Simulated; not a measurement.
# AlAs (F-43m): how far a G0W0 gap depends on its settings, part 2 of 2

unnamed code, plane waves.

## (4) From HSE06, 60 empty bands, 80 eV

The input, input.yaml:

```yaml
crystal:
  lattice:
    - [0.0, 2.8389246378, 2.8389246378]
    - [2.8389246378, 0.0, 2.8389246378]
    - [2.8389246378, 2.8389246378, 0.0]
  atoms:
    - { symbol: Al, position: [0.0, 0.0, 0.0] }
    - { symbol: As, position: [0.25, 0.25, 0.25] }
kpoints:
  mp_grid: { grid: [4, 4, 4] }
hamiltonian:
  xc: hse06
scf:
  occupations: { method: fixed }
gw:
  n_empty_bands: 60
  ecut_chi: 80
  qp_bands: [v1, c1]
  qp_kpoints: band_edges
  screening: { model: godby_needs }
```

The run is started by

```
dft run input.yaml --threads 4 --pin off --max-ram 3686MiB --backend cpu --events-out ev --progress --plain --runs-dir out
```

Standard output:

```text
Warning: RAYON_NUM_THREADS=4 ignored (pool sized by the plan → 4); use --threads N
Engine: dft, aarch64-unknown-linux-gnu
Pseudopotentials: kind: paw
Pseudopotential: Al, paw, valence charge 3, recommended cutoff 420 eV (normal), Al.paw
Pseudopotential: As, paw, valence charge 15, recommended cutoff 420 eV (normal), As.paw
Functional definition: HSE06
  parameter a = 0.25
  parameter omega = 0.11/bohr
  exchange = pbe_x - a*pbe_x_sr(omega) + a*exact_x_sr(omega)
  correlation = pbe_c
davidson cushion auto → on  (no smearing: the cushion is to keep the highest requested band from converging to the state above it; pin scf.eigensolver.cushion to override)
Crystal: 2 atoms, lattice volume = 45.761 Å³
Basis set: ecut = 420 eV, 893 PW (Γ)
Bands: 13, of which v1, the nominal top of the filled ones, is band 9 counted from 1 (8 counted from 0)
Symmetry: 24 space group operations
Space group: F-43m (ITA 216), of the structure as read, at distance tolerance 3.6e-5 Å
k-points: 8 of 64 (time reversal used)
Non-local potential: Al, projectors of the file, l = 0: 2, l = 1: 2, l = 2: 1
Non-local potential: As, projectors of the file, l = 0: 2, l = 1: 2, l = 2: 3, l = 3: 1
PAW form: soft (Blöchl's): semilocal exchange-correlation on the pseudo side does not see the compensation charge
PAW frozen core: Al, regenerated for the run's functional, and the local potential with it (the file was generated under x = pbe(κ = 0.804, μ = 0.2195149727645171), c = pbe(β = 0.06672455060314922))
PAW frozen core: As, regenerated for the run's functional, and the local potential with it (the file was generated under x = pbe(κ = 0.804, μ = 0.2195149727645171), c = pbe(β = 0.06672455060314922))
PAW one-centre angular grid: Al, 110 points (default); XC on 64 Gauss nodes
PAW one-centre angular grid: As, 590 points (default); XC on 64 Gauss nodes
Initial density: superposition of atomic densities (neutral atoms: chi_scale 0, normalization atom), corrected by the library's trained network
Initial wavefunctions: pseudopotential atomic-orbital guess
Functional: x = pbe(κ = 0.804, μ = 0.2195149727645171), c = pbe(β = 0.06672455060314922), warm-up for x = pbe(κ = 0.804, μ = 0.2195149727645171) + 0.25 (exact − pbe) at short range (hse, ω = 0.20786987370883472 Å⁻¹), c = pbe(β = 0.06672455060314922); HSE06 as pw.x's `hse` composes it (authors' and Libxc's form: `xc: wpbeh`)
SCF iter   1: F=—  HF=-5394.491114 eV  |F-HF|=—  |Δ(HF+E_count)|=         —  Δρ=7.14e-4  dr2=1.39e-4  ethr=1.77e-3  ⟨swp⟩=2.0  Hψ=705  notcnv=0
preconditioner: auto → none  [insulator: Δε(μ)=1.434 eV  Ē_g=9.788 eV  n_scr=14 (ndim 8)  ℏωp=15.5 eV  f_vac=0.006]
SCF iter   2: F=-5394.491204 eV  HF=-5394.491164 eV  |F-HF|=4.07e-5  |Δ(HF+E_count)|=   4.91e-5  Δρ=3.16e-4  dr2=2.29e-5  ethr=7.70e-7  ⟨swp⟩=5.2  Hψ=369  notcnv=0  defer=1
SCF 1 stopped early in 2 iterations: F = -5394.491204 eV  dr2 = 2.29e-5
Initial density: handed on by an earlier stage of this run
Initial wavefunctions: those handed on with the density
Functional: x = pbe(κ = 0.804, μ = 0.2195149727645171) + 0.25 (exact − pbe) at short range (hse, ω = 0.20786987370883472 Å⁻¹), c = pbe(β = 0.06672455060314922); HSE06 as pw.x's `hse` composes it (authors' and Libxc's form: `xc: wpbeh`)
Exchange kernel: α = 0.2500, screened, ω = 0.2079 Å⁻¹, Wigner–Seitz truncation, v(0) = 1027.4115 eV·Å³, q-mesh 4×4×4, nearest image of the exchange supercell L = 16.06 Å, pair-density grid 15×15×15, without the augmentation charges, whose exchange is taken in its separable form by FFT convolution over the k-point mesh (sized by the pseudopotential files, 24×24×24 at the most), smooth part of the exact exchange by density-matrix convolution
Frozen-core exchange: fock
SCF iter   1: F=—  HF=-5396.234333 eV  |F-HF|=—  |Δ(HF+E_count)|=         —  Δρ=4.30e-3  dr2=5.70e-3  ethr=1.27e-6  ⟨swp⟩=7.0  Hψ=572  notcnv=0
preconditioner: auto → none  [insulator: Δε(μ)=2.091 eV  Ē_g=11.134 eV  n_scr=14 (ndim 8)  ℏωp=15.5 eV  f_vac=0.007]
SCF iter   2: F=—  HF=-5396.226566 eV  |F-HF|=—  |Δ(HF+E_count)|=   7.77e-3  Δρ=2.09e-3  dr2=1.39e-3  ethr=1.27e-6  ⟨swp⟩=4.0  Hψ=447  notcnv=0
SCF iter   3: F=—  HF=-5396.226346 eV  |F-HF|=—  |Δ(HF+E_count)|=   2.19e-4  Δρ=9.18e-4  dr2=3.98e-4  ethr=1.27e-6  ⟨swp⟩=3.0  Hψ=297  notcnv=0
SCF iter   4: F=—  HF=-5396.229981 eV  |F-HF|=—  |Δ(HF+E_count)|=   3.63e-3  Δρ=6.41e-4  dr2=7.15e-5  ethr=7.70e-7  ⟨swp⟩=4.0  Hψ=412  notcnv=0
iter 5 solved again at ethr=2.32e-8 eV; its pass at ethr=3.83e-7 eV (dr2=4.18e-6 eV) is discarded
SCF iter   5: F=—  HF=-5396.229942 eV  |F-HF|=—  |Δ(HF+E_count)|=   3.89e-5  Δρ=1.52e-4  dr2=6.79e-6  ethr=2.32e-8  ⟨swp⟩=2.2  Hψ=522  notcnv=0
SCF iter   6: F=-5396.229939 eV  HF=-5396.229939 eV  |F-HF|=8.36e-8  |Δ(HF+E_count)|=   2.40e-6  Δρ=1.99e-5  dr2=3.62e-6  ethr=2.30e-8  ⟨swp⟩=3.0  Hψ=296  notcnv=0
SCF 2 stopped early in 6 iterations: F = -5396.229939 eV  dr2 = 3.62e-6
hybrid outer 1: dexx = +4.277e-3 eV, tail = 4.64e-5 eV
Exchange kernel: α = 0.2500, screened, ω = 0.2079 Å⁻¹, Wigner–Seitz truncation, v(0) = 1027.4115 eV·Å³, q-mesh 4×4×4, nearest image of the exchange supercell L = 16.06 Å, pair-density grid 15×15×15, without the augmentation charges, whose exchange is taken in its separable form by FFT convolution over the k-point mesh (sized by the pseudopotential files, 24×24×24 at the most), smooth part of the exact exchange by density-matrix convolution
Frozen-core exchange: fock
SCF iter   1: F=—  HF=-5396.230202 eV  |F-HF|=—  |Δ(HF+E_count)|=         —  Δρ=7.18e-5  dr2=1.24e-6  ethr=1.29e-6  ⟨swp⟩=2.1  Hψ=241  notcnv=0
preconditioner: auto → none  [insulator: Δε(μ)=2.103 eV  Ē_g=11.130 eV  n_scr=14 (ndim 8)  ℏωp=15.5 eV  f_vac=0.009]
iter 2 solved again at ethr=1.41e-10 eV; its pass at ethr=5.53e-9 eV (dr2=2.54e-8 eV) is discarded
SCF iter   2: F=—  HF=-5396.230202 eV  |F-HF|=—  |Δ(HF+E_count)|=   5.18e-7  Δρ=1.22e-5  dr2=1.47e-7  ethr=1.41e-10  ⟨swp⟩=2.5  Hψ=657  notcnv=0
SCF iter   3: F=-5396.230203 eV  HF=-5396.230203 eV  |F-HF|=2.19e-8  |Δ(HF+E_count)|=   1.17e-6  Δρ=1.45e-5  dr2=5.57e-8  ethr=1.41e-10  ⟨swp⟩=4.5  Hψ=405  notcnv=0
SCF 3 converged in 3 iterations: F = -5396.230203 eV  dr2 = 5.57e-8
hybrid outer 2: dexx = +1.410e-6 eV, tail = 1.52e-7 eV, Δε = 2.96e-3 eV (about 2.57e-4 eV left of the loop's levels)
NSCF: frozen V_eff on 8 k-points
Exchange-term sweep: 0 of 8 (spin, k) points
Exchange-term sweep: 1 of 8 (spin, k) points
Exchange-term sweep: 2 of 8 (spin, k) points
Exchange-term sweep: 3 of 8 (spin, k) points
Exchange-term sweep: 4 of 8 (spin, k) points
Exchange-term sweep: 5 of 8 (spin, k) points
Exchange-term sweep: 6 of 8 (spin, k) points
Exchange-term sweep: 7 of 8 (spin, k) points
Exchange-term sweep: 8 of 8 (spin, k) points
G₀W₀ screening: q 1/8
G₀W₀ screening: q 2/8 (q-point 5)
G₀W₀ screening: q 3/8 (q-point 6)
G₀W₀ screening: q 4/8 (q-point 2)
G₀W₀ screening: q 5/8 (q-point 4)
G₀W₀ screening: q 6/8 (q-point 8)
G₀W₀ screening: q 7/8 (q-point 3)
G₀W₀ screening: q 8/8 (q-point 7)
G₀W₀ self-energy: k 1/5
G₀W₀ self-energy: k 2/5
G₀W₀ self-energy: k 3/5
G₀W₀ self-energy: k 4/5
G₀W₀ self-energy: k 5/5
NSCF: frozen V_eff on 1 k-points
hybrid SCF converged: 2 outer / 9 inner (+2 warm-up), last move |dexx| = 1.41e-6 eV, tail = 1.52e-7 eV
Stability not checked: this state was not tested for a lower state beside it, because the functional holds exact exchange (a hybrid, or Hartree-Fock), whose exchange loop this test does not read (fock_operator; see scf.lower_state_search)
Free energy (F): -5396.230203 eV
Frozen-core exchange: fock
Harris-Foulkes:  -5396.230203 eV  (|F-HF|=2.19e-8)
Internal energy: -5396.230203 eV  (E = F + TS)
E sigma→0 (E₀):  -5396.230203 eV
Fermi energy:    5.840140 eV
--- Per-component energies (eV) ---
  E_band       = -312.003600
  E_kinetic    = 126.278608
  E_local      = -2122.288124  (includes V_loc(G=0)·N_el)
  E_nonlocal   = -660.997559
  E_hartree    = 1135.926666
  E_xc         = -96.619217
  E_vxc        = -87.652994  (∫ρ·V_xc dr)
  E_exx        = -64.965811  (= α·E_x^exact, valence–valence)
  E_paw        = -2260.796664  (= ΣΔE_a)
  E_vpaw       = 290.734576  (= ΣTr[D̂ρ^β])
  E_aug_tail   = 0.000006  (compensation charges beyond the density's cutoff)
  E_ewald      = -1451.963017
  E_core_change = -0.805092  (= ΣΔE_core)
  E_smearing   = -0.000000  (= −TS)
  E_closure    = -0.000000  (closes the sum)
  Σ components = -5396.230203   (vs F -5396.230203, Δ=0.00e0)
--- Band table (eV; the first three rows and the last of 8) ---
  k-point 0: bands = ["-31.8415", "-31.8415", "-31.8415", "-31.8305", "-31.8305", "-7.1378", "5.8401", "5.8401", "5.8401", "8.7507", "10.9839"]
  k-point 1: bands = ["-31.8413", "-31.8410", "-31.8410", "-31.8304", "-31.8304", "-6.4977", "2.2293", "5.3303", "5.3303", "9.2663", "11.6407"]
  k-point 2: bands = ["-31.8411", "-31.8406", "-31.8406", "-31.8302", "-31.8302", "-5.5552", "-0.2176", "4.9494", "4.9494", "8.7565", "11.3757"]
  k-point 7: bands = ["-31.8412", "-31.8407", "-31.8398", "-31.8305", "-31.8299", "-4.9013", "0.3028", "2.4339", "2.8390", "10.9302", "12.4490"]
  guard bands above this table: 2 of the run's 13 bands. The solve was not asked for them (output.publish_guard_bands: true or output.eigenvalues: true publishes all)
--- G₀W₀: ω_p = 23.2888 eV, 64 q-points, 60 empty bands' worth ---
  eigenvalues of the whole cell's RPA ε∞ on this k-mesh (on a slab, of 1 + 4πα/V) = 9.7901, 9.7901, 9.7901; static W/v taken at q = 0 is 0.102144
  GN-PPA: 116512/344845 pairs with Re ω̃² < 0 across q-mesh
  gw.qp_kpoints: band_edges: 5 of 8 stored k-points solved, in 1 pass; an edge of the gap read off the rows below is read off those points alone
    valence top: of the k-points left out ik 5 came nearest to being solved in a further pass, in band 9 (counted from 1, as in the quasiparticle table): it holds the edge there only if its correction is more favourable than any solved in that band by at least 0.960 eV; those differ by 0.055 eV
    conduction bottom: of the k-points left out ik 3 came nearest to being solved in a further pass, in band 10 (counted from 1, as in the quasiparticle table): it holds the edge there only if its correction is more favourable than any solved in that band by at least 1.217 eV; those differ by 0.359 eV
    ik  band        ε_KS         Σx   Σc(E_QP)       V_xc       Z   E_QP_lin       E_QP  E_QP is
     0     9      5.8401   -15.9531     1.5672   -14.3246  0.8009     5.7787     5.7788  root
     0    10      8.7507    -9.0109    -3.7949   -13.1628  0.8094     9.1085     9.1077  root
     1     9      5.3303   -15.7973     1.6516   -14.0712  0.7985     5.2558     5.2558  root
     1    10      9.2663    -7.5856    -3.8005   -11.6034  0.8082     9.4839     9.4835  root
     2     9      4.9494   -15.8299     1.7676   -13.9811  0.7962     4.8682     4.8682  root
     2    10      8.7565    -7.5725    -3.6867   -11.4628  0.8102     8.9604     8.9601  root
     4     9      4.1020   -15.4969     1.9371   -13.4537  0.7922     3.9959     3.9960  root
     4    10      9.1357    -5.7580    -3.7360    -9.5423  0.8121     9.1840     9.1840  root
     6     9      3.4887   -15.4563     2.1176   -13.2227  0.7885     3.3726     3.3727  root
     6    10      7.9439    -5.1864    -3.5682    -8.7520  0.8164     7.9413     7.9413  root
```

It took 12 s on 4 threads of Arm Neoverse V1, shared host; peak memory 0.66 GiB.

On its 4×4×4 mesh the gap goes from 2.10 eV (HSE06) to 2.16 eV, a shift of +0.06 eV, with 60 empty bands and a screening cutoff of 80 eV. The renormalisation factors Z of the two edge bands lie between 0.79 and 0.82.

## (5) Results

This closing draws on all 2 parts.

| start | potentials | frequencies | empty bands | cutoff (eV) | mesh | Kohn-Sham gap (eV) | G0W0 gap (eV) |
| --- | --- | --- | --- | --- | --- | --- | --- |
| PBE | PAW | full | 30 | 40 | 4×4×4 | 1.44 | 1.67 |
| HSE06 | PAW | pole | 60 | 80 | 4×4×4 | 2.10 | 2.16 |

Gaps are those on each run's own mesh. Runs that failed or were set aside have no row.

What this shows: Over the runs in the table the G0W0 gap on the mesh spans 1.67 to 2.16 eV, and the shift from the starting levels +0.06 to +0.23 eV; where more than one setting differs between two runs, no single one explains their difference. G0W0 here is at a finite number of bands, screening cutoff and k mesh, not at the basis limit.
